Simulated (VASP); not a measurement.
Runs of VASP 6.6.1 on NbTe2. It takes space group P-3m1 (No. 164, trigonal). Conventional cell: a = 4.063 Å, b = 4.063 Å, c = 6.554 Å, α = 90.00°, β = 90.00°, γ = 120.00°. Nb (site symmetry -3m) has 6 Te at 2.87 Å as nearest neighbours. Te (site symmetry 3m) has 3 Nb at 2.87 Å as nearest neighbours. Measurements of this composition are mostly on another form, of space group No. 12.

```csv
level,spin,U,fixed moment (μB),gap on the mesh (eV),pressure (GPa),moment (μB),largest force (eV/Å)
PBEsol,"collinear, random start",-,-,none,-6.6,0.00,0.04
PBEsol,"collinear, ferromagnetic start",-,2,-,-4.8,2.00,(a)
PBEsol,"collinear, ferromagnetic start",-,-,none,-6.6,0.00,0.04
PBEsol+U,"collinear, zero start",Nb d U = 8 eV,-,none,-3.4,0.00,0.28
PBEsol+U,"collinear, ferromagnetic start",Nb d U = 8 eV,-,none,-3.4,0.10,0.28
PBEsol,"non-collinear, random start",-,-,none,-6.6,0.00,0.04
PBEsol+U,"collinear, random start",Nb d U = 8 eV,-,none,-3.4,0.10,0.28
```

Alike in all rows: task single point; potentials or basis VASP PAW PBE potentials, release 64 (Nb_sv, Te); cell as given; k mesh 5 × 5 × 3; cutoff (eV) 520; smearing gaussian 0.05 eV.

Q: Estimate the missing entries.

A: (a) 0.10.

Caveats: the PAW data sets were made with another functional, which shifts forces and pressure a little; this functional lacks dispersion, which binds the layers, so the pressure and a relaxed spacing across them are unreliable; the U is typed as a test and isn't derived for this compound (some runs); the moment is held away from its start (some runs); the total moment is fixed, so each spin has its own Fermi level (some runs).

A k mesh can miss the band edges, and the runs leave out spin-orbit coupling on Nb, Te.

A gap of «none» marks a metal or a gap under the smearing width.

Runs at the PBE level aren't shown here.

Wall time of the runs with 3 atoms in the input: PBEsol single point (4 runs), 43 s to 5.8 min each; PBEsol+U single point (3 runs), 76 to 98 s each. They ran on one MPI rank of Intel Xeon Platinum 8259CL (Skylake/Cascade Lake). Launch command of the longest: `mpirun -np 1 vasp_ncl > vasp.out`. The times give a sense of scale, and aren't a controlled comparison. The hosts were shared, so the times are rough.
